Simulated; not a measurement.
Is this ZrTi3Ge8 structure a true minimum?

The cell was found from a structure generator's guess, not taken from experiment.

Theory: DFT PBE, scalar-relativistic, plane waves, PAW. Plane waves to 420 eV, a k mesh through Γ of 6×6×8 on the computed 12-atom cell and Gaussian smearing (0.10 eV); no spin polarisation.

The cell below (12 atoms, space group C222 (No. 21)) is relaxed within its symmetry.

```cif
data_structure
_symmetry_space_group_name_H-M 'P 1'
_symmetry_Int_Tables_number 1
_cell_length_a 6.2576
_cell_length_b 6.2576
_cell_length_c 5.1333
_cell_angle_alpha 90.000
_cell_angle_beta 90.000
_cell_angle_gamma 91.049
_cell_volume 200.97
loop_
_atom_site_label
_atom_site_type_symbol
_atom_site_fract_x
_atom_site_fract_y
_atom_site_fract_z
_atom_site_occupancy
Zr1 Zr 0.50000 0.50000 0.00000 1
Ti1 Ti 0.00000 0.00000 0.50000 1
Ti2 Ti 0.00000 0.50000 0.24928 1
Ti3 Ti 0.50000 0.00000 0.75072 1
Ge1 Ge 0.83560 0.83560 0.00000 1
Ge2 Ge 0.32765 0.32765 0.50000 1
Ge3 Ge 0.67240 0.16224 0.25594 1
Ge4 Ge 0.16224 0.67240 0.74406 1
Ge5 Ge 0.32760 0.83776 0.25594 1
Ge6 Ge 0.83776 0.32760 0.74406 1
Ge7 Ge 0.16440 0.16440 0.00000 1
Ge8 Ge 0.67235 0.67235 0.50000 1
```

For the test it was strained at random (σ = 1.5 % a component), the atoms were moved at random (σ = 0.15 Å), and all was relaxed again on a coarse 4×4×4 mesh (in the run’s order of axes) with 0.20 eV smearing, with no symmetry imposed.

Question: Does it come back?

Answer: It returns, within 1 meV/atom of the unmoved cell on that mesh and with the same symmetry when read at 0.1 Å. So it is stable against the distortions that fit this cell and that this random move excites. Modes that don't fit the cell aren't tested.

Wall times with 12 atoms in the input, where recorded: PBE single point, 23 s; PBE cell relaxation (2 runs), 6.6 to 10 min each. They ran on 4 threads of AMD EPYC (Zen 3). Launch command: `dft run input.yaml --threads 4 --pin off --max-ram 8192MiB --backend cpu --events-out ev --progress --plain --runs-dir out`. Each time covers all that its run computed. The hosts were shared, so the times are rough. The program was a development build.
